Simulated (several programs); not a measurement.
Many methods on one cell: TiSSe (Janus 2H monolayer)

TiSSe (Janus 2H monolayer), relaxed with r2SCAN in the unnamed code, was computed with several methods. The sheet's in-plane cell has a = 3.422 Å, b = 3.422 Å (γ = 120.0°), and its outermost atoms lie 3.09 Å apart along the normal. Ti is surrounded by 3 S at 2.43 Å and 3 Se at 2.59 Å; S is surrounded by 3 Ti at 2.43 Å; Se is surrounded by 3 Ti at 2.59 Å. (Calculated; spin-unpolarised; the phase may be known or hypothetical.)

```
Ti S Se
1.0
     3.42235    0.00000    0.00000
    -1.71117    2.96384    0.00000
     0.00000    0.00000   30.78627
Ti S Se
1 1 1
Direct
  0.33333 0.66667 0.29517
  0.66667 0.33333 0.34107
  0.66667 0.33333 0.24077
```
Periodic in the plane only; c spans the vacuum.

Gaps and times are for a single point on this cell. Times are rough, from shared hosts (Arm Neoverse V1), and each method has its own mesh and cell size. A dagger marks a closed or tiny gap in a crystal that DFT finds insulating: a failure of the method or a wrong SCF state. PM6 (MOPAC), PM7 (MOPAC), GFN1-xTB (tblite), GFN2-xTB (tblite) treat a cluster of cells at its zone centre, which samples few k points: where these miss a band edge, the gap comes out too large for that reason alone. Gaps from k meshes are read at a limited set of points (mesh, symmetry points, PBE's band edges), so each method's own least gap may be somewhat smaller. xTB and the PM methods were fitted mostly to molecules, and can miss a solid's gap by electronvolts. Minimal bases can be far off for gaps. Times of the plane-wave rungs are withheld (a dash), since they come from other jobs, hosts and meshes; the meshes of hybrids and Hartree-Fock don't converge their gaps to the digits shown. GLLB-SC's gap includes the derivative discontinuity. d marks a direct gap, i an indirect one (no mark: not told apart), a dash a value that wasn't computed or didn't pass its checks.

```csv
method,kind,gap (eV),atoms computed,processor time
GFN1-xTB (tblite),tight binding,0.55,cluster,–
GFN2-xTB (tblite),tight binding,0.28†,cluster,–
"light PBE (260 eV, its own mesh)",light plane-wave,0.62 i,3,5.1 s
PM7 (MOPAC),semi-empirical,5.00,cluster,–
PBE/single zeta (GPAW),small basis,0.69 i,3,–
PBE,semilocal,0.64 i,3,–
LDA,semilocal,0.55 i,3,–
r2SCAN,semilocal,0.93 i,3,–
GLLB-SC (GPAW),model potential,1.28,3,–
PM6 (MOPAC),semi-empirical,3.06,cluster,–
PBE+SOC,semilocal,0.58 i,3,–
LC-ωPBE,hybrid,6.12 i,3,–
HSE06,hybrid,1.48 i,3,–
PBE0,hybrid,2.18 i,3,–
r2SCANh,hybrid,1.52 i,3,–
```

Against HSE06 (1.48 eV) and with closed or daggered gaps left aside, the nearest gap at the points sampled is that of r2SCANh (+0.04 eV) and the farthest that of LC-ωPBE (+4.65 eV). HSE06 is only a yardstick of convenience, and nearness to it can be luck.

Only the rows marked +SOC include spin-orbit coupling.
